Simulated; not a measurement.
One input, then a changed one: TiO$_{2}$ (rutile type)

First run: DFT, r2SCAN, all-electron LAPW, scalar-relativistic.

Command: `dft run input.yaml --threads 2 --pin off --max-ram 5120MiB --backend cpu --events-out ev --progress --plain --runs-dir out` It took 100 s on 2 threads of AMD EPYC 7R43 64-Core Processor (Zen 3), on a shared host, peak memory 1.2 GiB.

```yaml
crystal:
  lattice:
    - [4.5965795803, 0.0, 0.0]
    - [0.0, 4.5965795803, 0.0]
    - [0.0, 0.0, 2.9538555608]
  atoms:
    - { symbol: Ti, position: [0.0, 0.0, 0.0] }
    - { symbol: Ti, position: [0.5, 0.5, 0.5] }
    - { symbol: O, position: [0.3046239618, 0.3046239618, 0.0] }
    - { symbol: O, position: [0.6953760382, 0.6953760382, 0.0] }
    - { symbol: O, position: [0.8046239618, 0.1953760382, 0.5] }
    - { symbol: O, position: [0.1953760382, 0.8046239618, 0.5] }
kpoints:
  mp_grid: { grid: [8, 8, 11] }
  band_path:
    path:
      - [0.0, 0.0, 0.0]
      - [0.0, 0.5, 0.0]
      - [0.5, 0.5, 0.0]
      - [0.0, 0.0, 0.0]
      - [0.0, 0.0, 0.5]
      - [0.0, 0.5, 0.5]
      - [0.5, 0.5, 0.5]
      - [0.0, 0.0, 0.5]
      - [0.0, 0.5, 0.0]
    npoints: 14
scf:
  occupations: { method: fermi_dirac, width: 0.05 }
hamiltonian:
  xc: r2scan
  pseudopotentials: { kind: all_electron, lapw: { basis_error: 0.001 } }
output:
  forces: true
  stress: true
  eigenvalues: true
  populations: true
  dos: { projected: true, de: 0.2, e_range: [-14, 8] }
```

The cell comes from a relaxation on PAW files under the same functional, begun from a prototype that needn't be the stable phase.

It converges in 10 SCF iterations at a pressure of -0.13 GPa, largest force 0.003 eV/Å.

The input is then changed:

```diff
 scf:
-  occupations: { method: fermi_dirac, width: 0.05 }
+  occupations: { method: gaussian, width: 0.2 }
+  mixing: { algorithm: msr1, beta: 0.2 }
 hamiltonian:
   populations: true
-  dos: { projected: true, de: 0.2, e_range: [-14, 8] }
+accuracy: medium
```

**Question.** What does the second run give?

**Answer.** It converges in 9 SCF iterations at a pressure of -0.13 GPa, largest force 0.003 eV/Å, free energy 0.0 meV/atom against the first run's. The settings are coarser than usual, but the energy hardly moved.
